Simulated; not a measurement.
A crystal relaxed with r2SCAN has space group I-4m2 (No. 119) and a = 4.360 Å, c = 18.479 Å.

| atom | site | x | y | z |
| --- | --- | --- | --- | --- |
| Xx | 4e | 0.5000 | 0.5000 | 0.3338 |
| Sb | 2d | 0.5000 | 0.0000 | 0.2500 |
| Sb | 4f | 0.0000 | 0.5000 | 0.0828 |
| Ga | 2b | 0.5000 | 0.5000 | 0.0000 |

The r2SCAN gap is direct at Γ: 1.08 eV. HSE06 gives a direct gap of 1.40 eV at Γ. Meshes: r2SCAN 8×8×8, HSE06 6×6×6.

Question: Which element is Xx?
A. Al
B. Tl
C. In
D. B

Answer: A. Xx is Al: an ordered 6-atom cell of Al2GaSb3 on the zincblende lattice (I-4m2). Al has 4 Sb at 2.67 Å; Sb has 4 Al at 2.67 Å; Sb has 2 Ga at 2.66 Å and 2 Al at 2.67 Å; Ga has 4 Sb at 2.66 Å.

The calculation is spin-unpolarised, and the structure need not be a phase that has been made.

No spin-orbit coupling is included; it can move band edges with weight on the heavy atoms by tenths of an eV.

Cost: 6 timed runs behind this (inputs of 6 atoms) took 24 s to 3.1 min of wall time each (median 73 s), on 2 threads of AMD EPYC 7R13 (Zen 3), plus one NVIDIA H100 GPU for 2 of the runs. The hosts were shared with other jobs. The program was a development build.
